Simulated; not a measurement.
LuAg, DFT, PBE, PAW with the program's default frozen-core files, scalar-relativistic, run on 1 thread of Intel(R) Xeon(R) Processor @ 2.50GHz (Skylake/Cascade Lake) on a shared host.

The structure comes from a relaxation in the same program, started in the CsCl type. Whether it is a known phase or the ground state wasn't checked. The listed cell was then made from it by scaling, straining or moving an atom.

Command: `dft run input.yaml --threads 1 --pin off --max-ram 2048MiB --backend cpu --events-out ev --progress --plain --runs-dir out`

```yaml
crystal:
  lattice:
    - [3.5429886802, 0.0, 0.0]
    - [0.0, 3.5429886802, 0.0]
    - [0.0, 0.0, 3.5429886802]
  atoms:
    - { symbol: Ag, position: [0.0, 0.0, 0.0] }
    - { symbol: Lu, position: [0.5, 0.5, 0.5] }
kpoints:
  mp_grid: { grid: [12, 12, 12] }
scf:
  occupations: { method: fermi_dirac, width: 0.08 }
hamiltonian:
  xc: pbe
  pseudopotentials: { kind: paw }
output:
  forces: true
  stress: true
  eigenvalues: true
  efg: { contact_densities: true }
  write_density: true
  write_potential: true
  elf: true
  volumetric_format: npy
```

Question: How large is the problem that the program sets up?

Answer: 84 irreducible k-points, 895 plane waves at Γ, 27 bands.

Question: About how long does it take, and how much memory does it use?

Answer: 22 s of wall time for 7 SCF iterations, with a peak of 0.47 GiB. Times on shared machines scatter by tens of per cent.

Question: And the same cell and mesh by full-potential LAPW, asked for forces, stress, eigenvalues, on the same hardware?

Answer: 90 s, peak memory 0.57 GiB.
